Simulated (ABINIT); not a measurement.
# TaGe2 (P6/mmm) in ABINIT: reference runs

Aim: a first look at TaGe2 with PBE, on the cell as given and on a disturbed one.

Everything below comes from runs of ABINIT 10.8.3 (patched build). Logs are shortened: lines on timing, memory, paths and dates and some standing lists are left out, and cuts for length are marked. The log counts tension as positive stress, the text compression.

### 1 The structure

The structure is hexagonal, space group P6/mmm (No. 191). Conventional cell: a = 4.329 Å, b = 4.329 Å, c = 3.041 Å, α = 90.00°, β = 90.00°, γ = 120.00°. Ta (site symmetry 6/mmm) is surrounded by 12 Ge at 2.93 Å and 2 Ta at 3.04 Å. Around Ge (site symmetry -6m2) lie 3 Ge at 2.50 Å.

The cell was built by a generator and needn't be a form met in nature.

### 2 Single point, PBE

File run.abi:

```
# Pseudopotentials
pp_dirpath "./"
pseudos "Ta.GGA_PBE-JTH.xml, Ge.GGA_PBE-JTH.xml"

# Structure
structure "poscar:POSCAR"
natom 3

# Plane-wave basis
ecut 22.0
pawecutdg 44.0

# k points
kptopt 1
ngkpt 7 7 9
nshiftk 1
shiftk 0.0 0.0 0.0

# Exchange and correlation
ixc 11

# Bands and occupations
nband 25
occopt 3
tsmear 0.05 eV

# SCF cycle
nstep 100
tolvrs 1.0e-9

# Output
iomode 3
prtwf 0
prteig 0
prtebands 0
enunit 1
prtden 1
prtvha 1
prtvclmb 1
prtpot 1
```

File POSCAR:

```
TaGe2
1.0
    4.3291222400      0.0000000000      0.0000000000
   -2.1645611200      3.7491298400      0.0000000000
    0.0000000000      0.0000000000      3.0405308500
Ta Ge
1 2
Direct
    0.0000000000      0.0000000000      0.0000000000  Ta
    0.3333333300      0.6666666700      0.5000000000  Ge
    0.6666666700      0.3333333300      0.5000000000  Ge
```

Potentials or basis: JTH PAW PBE v2.0.

Command:

```console
$ abinit run.abi > log 2>&1
```

run.abo:

```text
.Version 10.8.3 of ABINIT
 Symmetries : space group P6/m m m (#191); Bravais hP (primitive hexag.)
================================================================================
 Values of the parameters that define the memory need of the present run
     intxc =       0    ionmov =       0      iscf =      17    lmnmax =      18
     lnmax =       6     mgfft =      36  mpssoang =       3    mqgrid =    3001
     natom =       3  nloc_mem =       2    nspden =       1   nspinor =       1
    nsppol =       1      nsym =      24    n1xccc =       1    ntypat =       2
    occopt =       3   xclevel =       2
       mpw =        1662          nfft =       34992          nkpt =          40
 PAW method is used; the additional fine FFT grid is defined by:
   mgfftf=        50    nfftf =     90000
================================================================================
================================================================================

--------------------------------------------------------------------------------
------------- Echo of variables that govern the present computation ------------
--------------------------------------------------------------------------------
 -outvars: echo values of preprocessed input variables --------
            acell      1.0000000000E+00  1.0000000000E+00  1.0000000000E+00 Bohr
              amu      1.80947900E+02  7.26100000E+01
             ecut      2.20000000E+01 Hartree
           enunit           1
              ixc          11
         kptrlatt        7    0    0      0    7    0      0    0    9
          kptrlen      5.17119353E+01
            natom           3
            nband          25
            ngfft          36      36      27
          ngfftdg          50      50      36
             nkpt          40
            nstep         100
             nsym          24
           ntypat           2
           occopt           3
        pawecutdg      4.40000000E+01 Hartree
         pawxcdev           0
        prtebands           0
           prteig           0
           prtpot           1
         prtvclmb           1
           prtvha           1
            prtwf           0
            rprim      8.1808553992E+00  0.0000000000E+00  0.0000000000E+00
                      -4.0904276996E+00  7.0848286081E+00  0.0000000000E+00
                       0.0000000000E+00  0.0000000000E+00  5.7457705839E+00
          spgroup         191
           tolvrs      1.00000000E-09
           tsmear      1.83746611E-03 Hartree
            typat      1  2  2
           useylm           1
           xangst      0.0000000000E+00  0.0000000000E+00  0.0000000000E+00
                       7.1917278807E-16  2.4994198933E+00  1.5202654250E+00
                       2.1645611200E+00  1.2497099467E+00  1.5202654250E+00
            xcart      0.0000000000E+00  0.0000000000E+00  0.0000000000E+00
                       1.3590396067E-15  4.7232190720E+00  2.8728852919E+00
                       4.0904276996E+00  2.3616095360E+00  2.8728852919E+00
             xred      0.0000000000E+00  0.0000000000E+00  0.0000000000E+00
                       3.3333333333E-01  6.6666666667E-01  5.0000000000E-01
[... 150 lines left out ...]
    3     -0.00000000000000    -0.00000000000000    -0.00000000000000
 frms,max,avg= 2.6480298E-27 5.6755316E-27   0.000E+00  0.000E+00  0.000E+00 h/b

 cartesian forces (eV/Angstrom) at end:
    1     -0.00000000000000    -0.00000000000000    -0.00000000000000
    2      0.00000000000000     0.00000000000000    -0.00000000000000
    3     -0.00000000000000    -0.00000000000000    -0.00000000000000
 frms,max,avg= 1.3616717E-25 2.9184757E-25   0.000E+00  0.000E+00  0.000E+00 e/A
 length scales=  1.000000000000  1.000000000000  1.000000000000 bohr
              =  0.529177210544  0.529177210544  0.529177210544 angstroms
 Fermi (or HOMO) energy (eV) =   8.42264   Average Vxc (eV)= -11.76070
 Eigenvalues (   eV  ) for nkpt=  40  k points:
 kpt#   1, nband= 25, wtk=  0.00227, kpt=  0.0000  0.0000  0.0000 (reduced coord)
 -60.04905  -26.55068  -26.55068  -26.28149  -16.60929  -16.54763  -16.54763  -16.51128
 -16.51128  -16.43684  -16.43684  -16.43494  -16.41331  -16.41331   -5.47256    3.27537
   3.27537    3.61117    5.56250    8.46356    8.46356   10.29262   10.29262   10.34200
  12.70013
 prteigrs : prtvol=0 or 1, do not print more k-points.

--- !EnergyTerms
iteration_state     : {dtset: 1, }
comment             : Components of total free energy in Hartree
kinetic             :  1.92730874229196E+01
hartree             :  3.94979122448454E+01
xc                  : -1.28744282412856E+01
Ewald energy        : -1.67377929694724E+02
psp_core            :  1.44579414742363E+01
local_psp           : -1.22143889465773E+02
PAW spherical_terms : -2.09073592521658E+01
internal            : -2.50074665511947E+02
'-kT*entropy'       : -6.19506700734372E-04
total_energy        : -2.50075285018648E+02
total_energy_eV     : -6.80489517121622E+03
...

--- !EnergyTermsDC
iteration_state     : {dtset: 1, }
comment             : '"Double-counting" decomposition of free energy'
band_energy         : -2.07630521996334E+01
Ewald energy        : -1.67377929694724E+02
psp_core            :  1.44579414742363E+01
xc_dc               : -4.24149080979593E+01
PAW spherical_terms : -3.39767156049545E+01
internal            : -2.50074664123035E+02
'-kT*entropy'       : -6.19506700734372E-04
total_energy_dc     : -2.50075283629736E+02
total_energy_dc_eV  : -6.80489513342198E+03
...

--- !EnergyTermsWithPAWCore
iteration_state     : {dtset: 1, }
comment             : 'Components of total free energy, including PAW core contributions'
Total energy        : -1.98028572739506E+04
Total energy DC     : -1.98028572725617E+04
Total energy (eV)   : -5.38863198055506E+05
Total energy DC (eV): -5.38863198017711E+05
...

 Cartesian components of stress tensor (hartree/bohr^3)
  sigma(1 1)= -5.34263510E-04  sigma(3 2)=  0.00000000E+00
  sigma(2 2)= -5.34263603E-04  sigma(3 1)=  0.00000000E+00
  sigma(3 3)=  3.58223385E-04  sigma(2 1)=  0.00000000E+00

-Cartesian components of stress tensor (GPa)         [Pressure=  6.9660E+00 GPa]
- sigma(1 1)= -1.57185751E+01  sigma(3 2)=  0.00000000E+00
- sigma(2 2)= -1.57185779E+01  sigma(3 1)=  0.00000000E+00
- sigma(3 3)=  1.05392959E+01  sigma(2 1)=  0.00000000E+00

== END DATASET(S) ==============================================================
================================================================================

 -outvars: echo values of variables after computation  --------
            acell      1.0000000000E+00  1.0000000000E+00  1.0000000000E+00 Bohr
           etotal     -2.5007528363E+02
            fcart     -7.0216493620E-28 -4.0539511449E-28 -0.0000000000E+00
                       1.4043298724E-27  5.6755316028E-27 -0.0000000000E+00
                      -7.0216493620E-28 -5.2701364883E-27 -0.0000000000E+00
            rprim      8.1808553992E+00  0.0000000000E+00  0.0000000000E+00
                      -4.0904276996E+00  7.0848286081E+00  0.0000000000E+00
                       0.0000000000E+00  0.0000000000E+00  5.7457705839E+00
           strten     -5.3426351001E-04 -5.3426360315E-04  3.5822338543E-04
                       0.0000000000E+00  0.0000000000E+00  0.0000000000E+00
           xangst      0.0000000000E+00  0.0000000000E+00  0.0000000000E+00
                       7.1917278807E-16  2.4994198933E+00  1.5202654250E+00
                       2.1645611200E+00  1.2497099467E+00  1.5202654250E+00
             xred      0.0000000000E+00  0.0000000000E+00  0.0000000000E+00
                       3.3333333333E-01  6.6666666667E-01  5.0000000000E-01
                       6.6666666667E-01  3.3333333333E-01  5.0000000000E-01
 Calculation completed.
```

Wall time 1.8 min (1 thread of Intel Xeon Platinum 8175M at 2.50GHz (Skylake/Cascade Lake), shared host); peak memory 0.17 GiB.

What came out:

```
Free energy                                           : -6804.8951 eV
Pressure                                              : 7.0 GPa
Band gap on the k mesh                                : none (metal or under the smearing width)
Valence electrons inside the program's atomic spheres : Ta 10.52; Ge 12.43
```

The run has no spin-orbit coupling, so splittings on Ta are missing.

### 3 Single point, PBE (atoms moved at random, drawn with an rms of 0.05 Å)

File run.abi:

```
pp_dirpath "./"
pseudos "Ta.GGA_PBE-JTH.xml, Ge.GGA_PBE-JTH.xml"

acell 8.1808553936 8.1808554003 5.74577058
rprim
     1.0000000000     0.0000000000     0.0000000000
    -0.4999999996     0.8660254040     0.0000000000
     0.0000000000     0.0000000000     1.0000000000
ntypat 2
znucl 73 32
natom 3
typat 1 2 2
xred
    -0.0109380000    -0.0133650000    -0.0087980000
     0.3283080000     0.6594180000     0.4878440000
     0.6569490000     0.3201080000     0.4825700000
chkprim 0
chksymtnons 0
tolsym 1.0e-6

ecut 22.0
pawecutdg 44.0

kptopt 1
ngkpt 7 7 9
nshiftk 1
shiftk 0.0 0.0 0.0

ixc 11

nband 25
occopt 3
tsmear 0.05 eV

nstep 100
tolvrs 1.0e-9

iomode 3
prtwf 0
prteig 0
prtebands 0
prtden 1
prtvha 1
prtvclmb 1
prtpot 1
```

Potentials or basis: JTH PAW PBE v2.0.

Command:

```console
$ abinit run.abi > log 2>&1
```

run.abo:

```text
.Version 10.8.3 of ABINIT
 Symmetries : space group P1 (#  1); Bravais aP (primitive triclinic)
================================================================================
 Values of the parameters that define the memory need of the present run
     intxc =       0    ionmov =       0      iscf =      17    lmnmax =      18
     lnmax =       6     mgfft =      36  mpssoang =       3    mqgrid =    3001
     natom =       3  nloc_mem =       2    nspden =       1   nspinor =       1
    nsppol =       1      nsym =       1    n1xccc =       1    ntypat =       2
    occopt =       3   xclevel =       2
       mpw =        1662          nfft =       34992          nkpt =         221
 PAW method is used; the additional fine FFT grid is defined by:
   mgfftf=        50    nfftf =     90000
================================================================================
================================================================================

[... 279 lines left out ...]
================================================================================

 -outvars: echo values of variables after computation  --------
            acell      8.1808553936E+00  8.1808554003E+00  5.7457705800E+00 Bohr
           etotal     -2.5007518734E+02
            fcart      6.6701147928E-04  7.4673375893E-04  2.8042335395E-04
                      -1.5033679068E-03 -4.0951696825E-03  1.4701526977E-04
                       8.3635642754E-04  3.3484359236E-03 -4.2743862372E-04
            rprim      1.0000000000E+00  0.0000000000E+00  0.0000000000E+00
                      -4.9999999960E-01  8.6602540400E-01  0.0000000000E+00
                       0.0000000000E+00  0.0000000000E+00  1.0000000000E+00
           strten     -5.1798016154E-04 -5.5398392691E-04  3.5787894045E-04
                       1.4861736738E-07  1.1485218292E-07  5.8672857097E-06
           xangst     -1.8422579679E-02 -5.0107120277E-02 -2.6750590400E-02
                      -6.0651002812E-03  2.4722436991E+00  1.4833047310E+00
                       2.1511191940E+00  1.2001264540E+00  1.4672689713E+00
             xred     -1.0938000000E-02 -1.3365000000E-02 -8.7980000000E-03
                       3.2830800000E-01  6.5941800000E-01  4.8784400000E-01
                       6.5694900000E-01  3.2010800000E-01  4.8257000000E-01
 Calculation completed.
```

Wall time 12 min (1 thread of Intel Xeon Platinum 8175M at 2.50GHz (Skylake/Cascade Lake), shared host); peak memory 0.37 GiB.

What came out:

* Free energy: -6804.8925 eV
* Pressure: 7.0 GPa
* Largest force: 0.224 eV/Å
* Band gap on the k mesh: none (metal or under the smearing width)
* Valence electrons inside the program's atomic spheres: Ta 10.52; Ge 12.43

Forces in eV/Å, atoms in the order of the input:
```
Ta   0.034  0.038  0.014
Ge  -0.077 -0.211  0.008
Ge   0.043  0.172 -0.022
```

Stress tensor (GPa, compression positive):
```
 15.24  -0.17   0.00
 -0.17  16.30   0.00
  0.00   0.00 -10.53
```

### 4 Equation of state, PBE

File run.abi:

```
# Datasets: one volume each
ndtset 7
getwfk -1
scalecart1 3*0.9795861087
scalecart2 3*0.9864848297
scalecart3 3*0.9932883884
scalecart4 3*1.0000000000
scalecart5 3*1.0066227096
scalecart6 3*1.0131594038
scalecart7 3*1.0196128224

# Pseudopotentials
pp_dirpath "./"
pseudos "Ta.GGA_PBE-JTH.xml, Ge.GGA_PBE-JTH.xml"

# Structure
acell 3*1.0
rprim
     8.1808553936     0.0000000000     0.0000000000
    -4.0904276968     7.0848286033     0.0000000000
     0.0000000000     0.0000000000     5.7457705800
ntypat 2
znucl 73 32
natom 3
typat 1 2 2
xred
     0.0000000000     0.0000000000     0.0000000000
     0.3333333300     0.6666666700     0.5000000000
     0.6666666700     0.3333333300     0.5000000000

# Plane-wave basis
ecut 22.0
pawecutdg 44.0

# k points
kptopt 1
ngkpt 7 7 9
nshiftk 1
shiftk 0.0 0.0 0.0

# Exchange and correlation
ixc 11

# Bands and occupations
nband 25
occopt 3
tsmear 0.05 eV

# SCF cycle
nstep 100
tolvrs 1.0e-9

# Output
iomode 3
prtwf 1
prtden 0
prteig 0
prtebands 0
enunit 2
```

Potentials or basis: JTH PAW PBE v2.0.

Command:

```console
$ abinit run.abi > log 2>&1
```

run.abo:

```text
.Version 10.8.3 of ABINIT
 DATASET    1 : space group P6/m m m (#191); Bravais hP (primitive hexag.)
================================================================================
 Values of the parameters that define the memory need for DATASET  1.
     intxc =       0    ionmov =       0      iscf =      17    lmnmax =      18
     lnmax =       6     mgfft =      36  mpssoang =       3    mqgrid =    3001
     natom =       3  nloc_mem =       2    nspden =       1   nspinor =       1
    nsppol =       1      nsym =      24    n1xccc =       1    ntypat =       2
    occopt =       3   xclevel =       2
       mpw =        1560          nfft =       31104          nkpt =          40
 PAW method is used; the additional fine FFT grid is defined by:
   mgfftf=        48    nfftf =     82944
================================================================================
================================================================================
[... 71 lines left out ...]
 DATASET    7 : space group P6/m m m (#191); Bravais hP (primitive hexag.)
[... 1637 lines left out ...]
                      -1.4138188765E-27 -1.6325374161E-27 -0.0000000000E+00
            fcart4     7.0216493668E-28  4.0539511476E-28 -0.0000000000E+00
[... 52 lines left out ...]
           xangst3     0.0000000000E+00  0.0000000000E+00  0.0000000000E+00
                       7.1487172634E-16  2.4826447561E+00  1.5100619929E+00
                       2.1500334250E+00  1.2413223781E+00  1.5100619929E+00
           xangst4     0.0000000000E+00  0.0000000000E+00  0.0000000000E+00
                       4.0052426533E-16  2.4994198917E+00  1.5202654240E+00
                       2.1645611185E+00  1.2497099458E+00  1.5202654240E+00
           xangst5     0.0000000000E+00  0.0000000000E+00  0.0000000000E+00
                       7.2341687707E-16  2.5159728238E+00  1.5303337004E+00
                       2.1788963782E+00  1.2579864119E+00  1.5303337004E+00
           xangst6     0.0000000000E+00  0.0000000000E+00  0.0000000000E+00
                       5.6246285207E-16  2.5323107673E+00  1.5402712106E+00
                       2.1930454523E+00  1.2661553836E+00  1.5402712106E+00
           xangst7     0.0000000000E+00  0.0000000000E+00  0.0000000000E+00
                       7.3174144568E-16  2.5484405701E+00  1.5500821197E+00
                       2.2070142713E+00  1.2742202850E+00  1.5500821197E+00
             xred      0.0000000000E+00  0.0000000000E+00  0.0000000000E+00
                       3.3333333333E-01  6.6666666667E-01  5.0000000000E-01
                       6.6666666667E-01  3.3333333333E-01  5.0000000000E-01
 Calculation completed.
```

Wall time 11 min (1 thread of Intel Xeon Platinum 8175M at 2.50GHz (Skylake/Cascade Lake), shared host); peak memory 0.2 GiB.

Results:

| Item | Value |
| --- | --- |
| Equilibrium volume | 17.43 Å³/atom (rough: see the caveat) |
| Bulk modulus at fixed shape and positions | 117 GPa (rough) |

Energy against volume, from the lowest point:
```tsv
volume (Å³/atom)	energy (meV/atom)
15.463	102.29
15.792	68.09
16.121	41.82
16.450	22.51
16.779	9.62
17.108	2.23
17.437	0.00
```

Caveat: pressures at fixed basis lie under the slope of the energies; the minimum lies near or beyond the end of the volumes run; the cell was scaled at fixed shape and fractional positions, which overstates the stiffness of a crystal with free parameters, most of all of layers and chains. The run has no spin-orbit coupling, so splittings on Ta are missing.

### 5 Summary

| task | cell | gap on the mesh (eV) | pressure (GPa) |
| --- | --- | --- | --- |
| single point | as given | none | 7.0 |
| single point | atoms moved at random, drawn with an rms of 0.05 Å | none | 7.0 |
| equation of state | as given | - | - |

Alike in all rows: level PBE; potentials or basis JTH PAW PBE v2.0; no spin polarisation; k mesh 7 × 7 × 9; cutoff (eV) 599; smearing fermi-dirac 0.05 eV.

Caveats: pressures at fixed basis lie under the slope of the energies (some runs); the minimum lies near or beyond the end of the volumes run (some runs); the cell was scaled at fixed shape and fractional positions, which overstates the stiffness of a crystal with free parameters, most of all of layers and chains (some runs).

Total energies depend on the potentials used, so only differences within one code and one set of settings carry meaning.
